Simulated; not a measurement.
## Structure optimisation: chromium, fcc

Level of theory: DFT, revPBE, plane waves (420 eV) with PAW, scalar-relativistic. The PAW files were generated under PBE, with cores re-solved for the functional.

k-point mesh 12×12×9, Fermi-Dirac smearing 0.05 eV, starting moments 1.50, -1.50 μB. Cell and atoms relax.

Starting structure:

```
Cr
1.0
     2.56926    0.00000    0.00000
     0.00000    2.56926    0.00000
     0.00000    0.00000    3.63349
Cr
2
Direct
  0.00000 0.00000 0.00000
  0.50000 0.50000 0.50000
```

Q: What cell does the relaxation end in?

A: Im-3m (spin ignored) with a = 2.893 Å; 12.10 Å³ per atom against 11.99 at the start (0.9 %).

The cell has left the fcc structure type; it ends in Im-3m.

Q: How much energy does the relaxation gain?

A: 410.5 meV per atom.

Q: Which magnetic state does it end in?

A: antiferromagnetic, largest moment 1.29 μB in the atomic sphere; moments 1.29, -1.29 μB.

Time and hardware: the revPBE relaxation behind this (2 atoms in its input) took 89 s on 2 threads of Arm Neoverse V2. The host was shared, so the time is rough. The program was a development build.
